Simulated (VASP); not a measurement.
Write the native input for VASP 6.6.1 that does the following.

```yaml
Task: single point
Functional: PBE
Dispersion: D3(BJ)
Potentials_or_basis: VASP PAW PBE potentials, release 64 (W_sv, H)
Cutoff: 400 eV
k_mesh: 5 × 6 × 1
Occupations: methfessel-paxton, width 0.1 eV
Spin: no spin polarisation
Further_INCAR_settings: LREAL = Auto; ALGO = Fast; EDIFF = 1e-06; NBANDS = 126; ISYM = 0
```

The structure of HW16 lies in POSCAR:

```
HW16
1.0
    6.3200000000      0.0000000000      0.0000000000
    3.1600000000      4.4689148571      0.0000000000
    0.0000000000      0.0000000000     23.2033722856
W H
16 1
Direct
    0.7500000000      0.5000000000      0.1077000000
    0.2500000000      0.5000000000      0.1077000000
    0.7500000000      0.0000000000      0.1077000000
    0.2500000000      0.0000000000      0.1077000000
    0.0000000000      0.0000000000      0.2040000000
    0.5000000000      0.0000000000      0.2040000000
    0.0000000000      0.5000000000      0.2040000000
    0.5000000000      0.5000000000      0.2040000000
    0.7506000000      0.4995000000      0.3008000000
    0.2504000000      0.4995000000      0.3008000000
    0.7506000000      0.9985000000      0.3005000000
    0.2499000000      0.9998000000      0.3008000000
    0.9995000000      0.9948000000      0.3953000000
    0.5050000000      0.9954000000      0.3953000000
    0.9990000000      0.5020000000      0.3948000000
    0.5016000000      0.4972000000      0.3940000000
    0.1785000000      0.1435000000      0.4409000000
```

The cell was built by a generator and needn't be a form met in nature.

The input as run:

INCAR

```
PREC = Accurate
ENCUT = 400
EDIFF = 1E-6
ISMEAR = 1
SIGMA = 0.1
LREAL = Auto
LASPH = True
NELM = 80
ALGO = Fast
ISIF = 2
LWAVE = False
LCHARG = False
GGA = PE
IVDW = 12
NBANDS = 126
ISYM = 0
```

KPOINTS

```
Automatic mesh
0
Gamma
  5 6 1
```

Potentials or basis: VASP PAW PBE potentials, release 64 (W_sv, H).

The run is started by

```sh
$ cat potpaw_PBE.64/W_sv/POTCAR potpaw_PBE.64/H/POTCAR > POTCAR
$ mpirun -np 4 vasp_std > vasp.out
```

It gave:

```
Largest force              : 0.575 eV/Å
Band gap on the k mesh     : none (metal or under the smearing width)
Dispersion energy per atom : -0.476 eV
```

It took 11 min on 4 MPI ranks on Intel(R) Xeon(R) Platinum 8559C (Emerald Rapids), on a shared host, peak memory 0.33 GiB a rank.
